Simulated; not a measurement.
Two states of Na5GdAu2S4

```xyz
12
Lattice="3.8719 2.2259 5.7169 -3.9413 2.2600 5.7510 -0.0051 -4.5136 5.7449" Properties=species:S:1:pos:R:3 pbc="T T T"
S     0.0127    0.0088    2.4156
S    -0.0506    0.0295    6.2458
S    -0.0567    0.0033   14.8659
S    -0.0449   -0.0285   10.9918
Na    1.6466    2.2477   10.0305
Na   -2.8754    0.4277   10.0418
Na    1.0592   -2.6452   10.0119
Na   -1.7469   -2.2131    7.1638
Na    2.7573   -0.4262    7.1977
Gd   -1.1255    2.5669    7.1994
Au    3.8365    2.2025    5.6704
Au   -0.0406   -0.0209    8.5632
```

Single point with PBE. Cutoff 420 eV, PAW datasets, 3×3×3 (shifted by 0, 0.5, 0 steps) k mesh, fermi-dirac filling (width 0.1 eV).

State A: no moments (no spin polarisation). State B: Gd10 up (collinear spin).

Problem. Compare the two self-consistent states.

Solution. State B is lower by 570.4 meV an atom at zero smearing; in free energy at this smearing B lies -540.3 meV an atom from A.

```tsv
state	free energy (meV/atom)	largest moment in a small sphere (μB)	net moment (μB/cell)	gap on mesh (eV)	pressure (GPa)	largest force (eV/Å)
A	540.3	0.00	0.00	metal	-0.6	1.02
B	0.0	6.79	7.38	metal	-0.7	1.12
```

Origin: a cell with a point defect, so it need not be a known compound. Caveats: semilocal functionals often miss the gap of such magnets; the k mesh is coarse if the cell is a metal; f shells without a U or exact exchange are poorly placed; open f shell without moments; odd electron count without spin polarisation, so a magnetic state may lie lower.

Of two timed runs behind this (inputs of 12 atoms), the shorter took 38 s of wall time and the longer 2.1 min, on 2 threads (processor not recorded). The program was a development build.
